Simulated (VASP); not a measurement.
**VASP 6.6.1 run: GeSe**

INCAR

```
ISMEAR = -1
NSW = 0
LASPH = .FALSE.
PREC = Accurate
IBRION = -1
METAGGA = MBJ
ISIF = 2
NBANDS = 17
NELM = 120
SIGMA = 0.02
LREAL = .FALSE.
ENCUT = 520
LCHARG = .FALSE.
EDIFF = 1E-7
LWAVE = .FALSE.
```

KPOINTS

```
KPOINTS created by Atomic Simulation Environment
0
Gamma
8 8 8
0 0 0
```

POSCAR

```
Ge Se
 1.0000000000000000
     0.0352723156000000    2.8180539752999998    2.8180539752999998
     2.8180539752999998    0.0352723156000000    2.8180539752999998
     2.8180539752999998    2.8180539752999998    0.0352723156000000
 Ge  Se
   1   1
Cartesian
  0.0000000000000000  0.0000000000000000  0.0000000000000000
  2.8356901331000004  2.8356901331000004  2.8356901331000004
```

The recommended PBE PAW datasets give the neutral cell 20 valence electrons.

Command

```
mpirun -np 1 vasp_std
```

Predict the outcome of this run.

It converged. Results: gap between bands v and c on the k mesh -0.07 eV (bands overlap: a metal); least direct gap on the k mesh 0.09 eV. Band v is the last that the valence electrons fill when counted band by band, and c is the next.

OSZICAR

```
N       E                     dE             d eps       ncg     rms          rms(c)
DAV:   1     0.354699950288E+03    0.35470E+03   -0.99780E+03  2418   0.237E+03
DAV:   2     0.245349370240E+03   -0.10935E+03   -0.10521E+03  2474   0.444E+02
DAV:   3     0.232767044407E+03   -0.12582E+02   -0.12468E+02  2597   0.941E+01
DAV:   4     0.232475245682E+03   -0.29180E+00   -0.29157E+00  2707   0.143E+01
DAV:   5     0.232471755091E+03   -0.34906E-02   -0.34904E-02  2739   0.186E+00    0.808E+00
DAV:   6     0.233278054732E+03    0.80630E+00   -0.40464E+00  2711   0.237E+01    0.517E+00
DAV:   7     0.233820606655E+03    0.54255E+00   -0.44022E-01  2902   0.836E+00    0.283E+00
DAV:   8     0.234187414237E+03    0.36681E+00   -0.10118E-01  2956   0.411E+00    0.114E+00
DAV:   9     0.234386280048E+03    0.19887E+00   -0.15156E-02  2768   0.124E+00    0.338E-01
DAV:  10     0.234384410540E+03   -0.18695E-02   -0.14078E-02  3056   0.210E+00    0.158E-01
...
DAV:  19     0.234367397517E+03   -0.47420E-03   -0.37984E-08  1195   0.167E-03    0.492E-04
DAV:  20     0.234367478742E+03    0.81225E-04   -0.29281E-08  1187   0.174E-03    0.539E-04
DAV:  21     0.234367439798E+03   -0.38944E-04   -0.11109E-08  1179   0.811E-04    0.130E-04
DAV:  22     0.234367460739E+03    0.20941E-04   -0.98672E-10  1180   0.256E-04    0.179E-04
DAV:  23     0.234367441670E+03   -0.19070E-04   -0.32332E-10  1153   0.284E-04    0.186E-05
DAV:  24     0.234367441150E+03   -0.51985E-06   -0.32221E-11  1149   0.782E-05    0.333E-05
DAV:  25     0.234367443746E+03    0.25961E-05    0.10455E-11  1148   0.392E-05    0.127E-05
DAV:  26     0.234367445375E+03    0.16293E-05    0.16088E-11  1147   0.388E-05    0.617E-06
DAV:  27     0.234367445444E+03    0.68471E-07    0.21909E-11  1147   0.152E-05
   1 F= 0.23436745E+03 E0= 0.23436753E+03  d E =-.178081E-03
```

The MBJ potential has no energy functional, so only its levels carry meaning.

On sound settings PBE gives a gap of 0.01 eV on its mesh and a pressure of 2.1 GPa for the intended cell.

The VASP run behind this (2 atoms in its input) took 87 s of wall time on one MPI rank of Intel Xeon Platinum 8488C. The host was shared with other jobs, which can slow a run.
